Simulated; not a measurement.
An input:

```yaml
crystal:
  lattice:
    - [0.0, 1.8551858324, 1.8551858324]
    - [1.8551858324, 0.0, 1.8551858324]
    - [1.8551858324, 1.8551858324, 0.0]
  atoms:
    - { symbol: Ru, position: [0.0, 0.0, 0.0] }
hamiltonian:
  xc: blyp
  pseudopotentials:
    kind: paw
    paw:
      Ru: "pseudopotentials/Ru.paw"
basis:
  ecutwfc: 420
  fft_grid_basis: typed
kpoints:
  mp_grid: { grid: [16, 16, 16], shift: [0, 0, 0] }
magnetization:
  spin_polarized: false
scf:
  occupations: { method: fermi_dirac, width: 0.1 }
  lower_state_search: "off"
output:
  stress: true
  write_density: true
  write_potential: true
  elf: true
  volumetric_format: npy
```

Terminal output

```
Engine: dft, x86_64-unknown-linux-gnu
Pseudopotentials: kind: paw
Pseudopotential: Ru, paw, valence charge 16, recommended cutoff 420 eV (normal) 
Functional definition: BLYP
  parameter beta = 0.0042
  parameter a = 0.04918
  parameter b = 0.132
  parameter c = 0.2533
  parameter d = 0.349
  exchange = b88_x(beta = beta)
  correlation = lyp_c(a = a, b = b, c = c, d = d)
Crystal: 1 atoms, lattice volume = 12.770 Å³
Basis set: ecut = 420 eV, 259 PW (Γ), exchange–correlation on 36×36×36 points (8 copies of the dense FFT grid, shifted against one another)
Bands: 12, of which v1, the nominal top of the filled ones, is band 8 counted from 1 (7 counted from 0)
Symmetry: 48 space group operations
Space group: Fm-3m (ITA 225), of the structure as read, at distance tolerance 2.3e-5 Å
k-points: 145 of 4096
Non-local potential: Ru, projectors of the file, l = 0: 3, l = 1: 2, l = 2: 2, l = 3: 1
PAW form: soft (Blöchl's): semilocal exchange-correlation on the pseudo side does not see the compensation charge
PAW frozen core: Ru, regenerated for the run's functional, and the local potential with it (the file was generated under x = pbe(κ = 0.804, μ = 0.2195149727645171), c = pbe(β = 0.06672455060314922))
PAW one-centre angular grid: Ru, 590 points (default); XC on 64 Gauss nodes
Initial density: superposition of atomic densities (neutral atoms: chi_scale 0, normalization atom), corrected by the library's trained network
Initial wavefunctions: pseudopotential atomic-orbital guess
Functional: x = b88, c = lyp
SCF iter   1: F=—  HF=-5892.144964 eV  |F-HF|=—  |Δ(HF+E_count)|=         —  Δρ=1.75e-2  dr2=3.63e-2  ethr=1.77e-3  ⟨swp⟩=5.1  Hψ=9836  notcnv=0
SCF iter   2: F=—  HF=-5892.135353 eV  |F-HF|=—  |Δ(HF+E_count)|=   9.61e-3  Δρ=5.51e-3  dr2=1.50e-3  ethr=2.27e-4  ⟨swp⟩=2.9  Hψ=4227  notcnv=0
SCF iter   3: F=—  HF=-5892.135160 eV  |F-HF|=—  |Δ(HF+E_count)|=   1.93e-4  Δρ=2.35e-3  dr2=2.35e-4  ethr=9.36e-6  ⟨swp⟩=2.5  Hψ=2751  notcnv=0
SCF iter   4: F=—  HF=-5892.135274 eV  |F-HF|=—  |Δ(HF+E_count)|=   1.14e-4  Δρ=3.66e-4  dr2=6.59e-6  ethr=1.47e-6  ⟨swp⟩=2.0  Hψ=2777  notcnv=0
SCF iter   5: F=—  HF=-5892.135281 eV  |F-HF|=—  |Δ(HF+E_count)|=   6.57e-6  Δρ=2.79e-5  dr2=3.77e-8  ethr=4.12e-8  ⟨swp⟩=2.0  Hψ=2356  notcnv=0
SCF iter   6: F=-5892.135281 eV  HF=-5892.135281 eV  |F-HF|=1.42e-10  |Δ(HF+E_count)|=   9.97e-9  Δρ=2.26e-6  dr2=8.63e-11  ethr=2.36e-10  ⟨swp⟩=5.0  Hψ=9858  notcnv=0
SCF 1 converged in 6 iterations: F = -5892.135281 eV  dr2 = 8.63e-11
SCF converged after 6 iterations
Free energy (F): -5892.135281 eV
Harris-Foulkes:  -5892.135281 eV  (|F-HF|=1.42e-10)
Internal energy: -5892.102496 eV  (E = F + TS)
E sigma→0 (E₀):  -5892.118888 eV
Entropy (-TS):   -0.032785 eV (-32.785 meV/atom)
Fermi energy:    25.809645 eV
--- Per-component energies (eV) ---
  E_band       = -17.572186
  E_kinetic    = 519.022875
  E_local      = -1198.451675  (includes V_loc(G=0)·N_el)
  E_nonlocal   = 344.208251
  E_hartree    = 387.740063
  E_xc         = -188.523256
  E_vxc        = -236.466130  (∫ρ·V_xc dr)
  E_paw        = -3478.623380  (= ΣΔE_a)
  E_vpaw       = -221.365459  (= ΣTr[D̂ρ^β])
  E_aug_tail   = -0.000235  (compensation charges beyond the density's cutoff)
  E_ewald      = -2277.564213
  E_core_change = 0.089075  (= ΣΔE_core)
  E_smearing   = -0.032785  (= −TS)
  E_closure    = 0.000000  (closes the sum)
  Σ components = -5892.135281   (vs F -5892.135281, Δ=0.00e0)
--- Stress (GPa, compression-positive) ---
       45.762195       0.000000       0.000000
       -0.000000      45.762195      -0.000000
        0.000000      -0.000000      45.762195
  P = ⅓ Tr σ = 45.7622 GPa (457.622 kbar)
--- Band table (eV; the first three rows and the last of 145) ---
  k-point 0: bands = ["-47.3605", "-16.6146", "-16.6146", "-16.6146", "17.7366", "22.9353", "22.9353", "22.9353", "25.6039", "25.6039", "40.8348", "46.6567"]
  k-point 1: bands = ["-47.3517", "-16.6670", "-16.6214", "-16.6214", "17.9144", "22.8428", "23.0118", "23.0118", "25.5537", "25.5537", "41.1371", "45.9368"]
  k-point 2: bands = ["-47.3267", "-16.8149", "-16.6405", "-16.6405", "18.4085", "22.6305", "23.2025", "23.2025", "25.4558", "25.4558", "41.9428", "44.4768"]
  k-point 144: bands = ["-47.0488", "-17.4716", "-17.4716", "-17.1055", "20.4957", "22.0914", "22.0914", "25.2094", "28.2564", "37.0481", "37.0481", "38.5510"]
```

Timing: the BLYP equation of state behind this needed 1.7 s on 2 threads (processor not recorded). The program was a development build.
